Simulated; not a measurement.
Cu Kα1 powder pattern (kinematic, no thermal factors).
| 2θ (°) | relative intensity | assignment |
| --- | --- | --- |
| 19.64 | 21 | 1 1 1 |
| 22.72 | 3 | 2 0 0 |
| 32.35 | 18 | 2 2 0 |
| 38.13 | 100 | 3 1 1 |
| 39.89 | 52 | 2 2 2 |
| 46.40 | 10 | 4 0 0 |
| 50.84 | 6 | 3 3 1 |
| 52.26 | 1 | 4 2 0 |
| 57.69 | 6 | 4 2 2 |
| 61.56 | 32 | 5 1 1 |
| 67.71 | 28 | 4 4 0 |
| 71.27 | 4 | 5 3 1 |
| 77.05 | 3 | 6 2 0 |
| 80.45 | 11 | 5 3 3 |
| 81.57 | 19 | 6 2 2 |
| 86.05 | 2 | 4 4 4 |
| 89.38 | 2 | 7 1 1 |

The pattern is computed from a structure relaxed with DFT PBE, scalar-relativistic, plane waves, PAW. No spin polarisation. Its elements are Ge, S.

Problem. Give the structure.

Solution. Ge$_{5}$S.
Space group F-43m (No. 216). a = 7.822 Å, b = 7.822 Å, c = 7.822 Å, α = 90.00°, β = 90.00°, γ = 90.00°
```json
{"atom": "Ge", "site": "16e", "symmetry": ".3m", "x": "0.6251", "y": "0.1251", "z": "0.8749"}
{"atom": "Ge", "site": "4d", "symmetry": "-43m", "x": "0.2500", "y": "0.2500", "z": "0.7500"}
{"atom": "S", "site": "4a", "symmetry": "-43m", "x": "0.0000", "y": "0.0000", "z": "0.0000"}
```

A pattern alone doesn't exclude other cells with like lines; this is the one computed.

Another cell of Ge5S relaxed alike, in P-6m2, lies 220 meV/atom lower, so this cell isn't the stable form at this level.

It was reached by relaxing an invented guess, and it needn't be the stable form of this composition.

Wall time of the runs with 6 atoms in the input, where recorded: PBE single point, 2.3 min; PBE cell relaxation (2 runs), 71 s to 14 min each. They ran on one thread of Intel Xeon Platinum 8259CL (Skylake/Cascade Lake). Launch command: `dft run input.yaml --threads 1 --pin off --max-ram 2560MiB --backend cpu --events-out ev --progress --plain --runs-dir out`. This isn't a like-for-like benchmark. The hosts were shared, and the program was a development build.
